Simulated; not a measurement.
The calculation used DFT PBE, scalar-relativistic, plane waves, PAW. Settings: cutoff 420 eV, Γ-centred meshes spaced at most about 0.3 Å⁻¹, and about 0.25 Å⁻¹ or finer for metals (2π included), Gaussian smearing. No spin polarisation.

Each guess is relaxed in cell and atoms at zero pressure, on a coarse mesh first where it starts far from rest and then on a converged one. The steps can't lower the symmetry of the start, but it can rise. Energies are static (0 K, no zero-point motion).

Two unrelaxed guesses for Zn₂S:

A.

Space group P4/mmm (No. 123). a = 2.646 Å, b = 2.646 Å, c = 7.580 Å, α = 90.00°, β = 90.00°, γ = 90.00°
```csv
atom,site,symmetry,x,y,z
Zn,2g,4mm,0.0000,0.0000,0.3158
S,1a,4/mmm,0.0000,0.0000,0.0000
```

B.

Space group P4/nmm:1 (No. 129). a = 3.954 Å, b = 3.954 Å, c = 5.894 Å, α = 90.00°, β = 90.00°, γ = 90.00°
| atom | site | symmetry | x | y | z |
| --- | --- | --- | --- | --- | --- |
| Zn | 2a | -4m2 | 0.0000 | 0.0000 | 0.0000 |
| Zn | 2c | 4mm | 0.5000 | 0.0000 | 0.2621 |
| S | 2c | 4mm | 0.5000 | 0.0000 | 0.7019 |

Question: Which guess leads to the lower structure, and by how much?

Answer: B ends lower, by 0.39 eV/atom. A: P4/mmm at 17.7 Å³/atom → P4/mmm at 17.8 Å³/atom; B: P4/nmm at 15.4 Å³/atom → P4/nmm at 18.3 Å³/atom. Counting S atoms around Zn (those within 1.25 times the shortest such distance or 1.15 times the sum of covalent radii, 1.27 where that leaves under three; the shortest distance is added where it exceeds 1.18 times the sum of covalent radii; a slash parts the counts of unlike sites), the end of A has Zn 1 and the end of B has Zn 4 from 3.4 Å/5. End of A. Conventional cell: a = 2.597 Å, c = 7.915 Å. Zn is surrounded by 1 S at 2.58 Å and 5 Zn at 2.60–2.75 Å; S has 2 Zn at 2.58 Å and 4 S at 2.60 Å. End of B. Conventional cell: a = 3.558 Å, c = 8.687 Å. Around Zn on a site of symmetry -4m2 lie 4 Zn at 2.52 Å; Zn on a site of symmetry 4mm has 5 S at 2.49–2.54 Å, 4 Zn at 3.31 Å and 8 Zn at 3.56–3.72 Å; S is surrounded by 5 Zn at 2.49–2.54 Å.

Ends held by symmetry can be saddle points. Neither end is the lowest form computed: that has space group C2 (No. 5) and lies 236 meV/atom below the better end. No dispersion correction is applied, so the spacing and binding between layers, chains or molecules are poorly described (P4/nmm), and this can change margins and order among such cells. Some candidate types were left out of the draw beforehand, so a known form may be missing.
